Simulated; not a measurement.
These are results of DFT PBE, scalar-relativistic, plane waves, PAW, not measurements. All cells share a 420 eV cutoff and Γ-centred k meshes spaced at most about 0.3 Å⁻¹ (about 0.25 or finer for metals, 2π included). Collinear spin in cells that started with moments and kept them past the coarse steps, no spin elsewhere.

Temperature and zero-point effects are left out. All come from trial cells, and lower structures may exist.

Question: Order these relaxed structures of MgNi2Se3 by energy, lowest first, with the energy over the lowest of them.
A. Space group P6_3/mmc (No. 194), hexagonal, a = 3.784 Å, c = 16.733 Å. Around Mg lie 6 Se at 2.74 Å and 2 Ni at 2.87 Å; Ni is surrounded by 6 Se at 2.50–2.55 Å, 1 Ni at 2.63 Å and 1 Mg at 2.87 Å; around Se on a site of symmetry 3m lie 3 Ni at 2.50 Å and 3 Mg at 2.74 Å; Se on a site of symmetry -6m2 is surrounded by 6 Ni at 2.55 Å.
B. Space group P-3m1 (No. 164), trigonal, a = 3.693 Å, c = 8.850 Å. Mg is surrounded by 6 Se at 2.73 Å; Ni is surrounded by 6 Se at 2.49–2.57 Å; Se on a site of symmetry 3m has 3 Ni at 2.49 Å and 3 Mg at 2.73 Å; Se on a site of symmetry -3m is surrounded by 6 Ni at 2.57 Å.

Answer: A (0 meV/atom), B (46 meV/atom). Forms: A Mg and Ni ordered on nickel arsenide sites, P6_3/mmc, no spin; B Mg and Ni ordered on rock salt sites, P-3m1, moments up to 0.7 μB. Counting Se atoms around Mg and Ni (those within 1.25 times the shortest such distance or 1.15 times the sum of covalent radii): A has Mg 6, Ni 6; B has Mg 6, Ni 6.

No Hubbard U is applied to the 3d shell of Ni. Another magnetic order may lie lower. Trial moments died out on the coarse mesh in P6_3/mmc; another magnetic start might hold. With atoms moved at random, P6_3/mmc came back. Other cells relaxed within their symmetry can be saddle points. Some candidate types were left out of the draw beforehand, so a known form may be missing.

Wall-clock times, where recorded: PBE single point (12 atoms), 24 s; PBE cell relaxation (2 runs, 6 to 12 atoms), 2.7 to 4.1 min each. They ran on one thread of Intel Xeon 6975P-C (Granite Rapids). Launch command: `dft run input.yaml --threads 1 --pin off --max-ram 2560MiB --backend cpu --events-out ev --progress --plain --runs-dir out`. The times give a sense of scale, and aren't a controlled comparison. The hosts were shared, and the program was a development build.
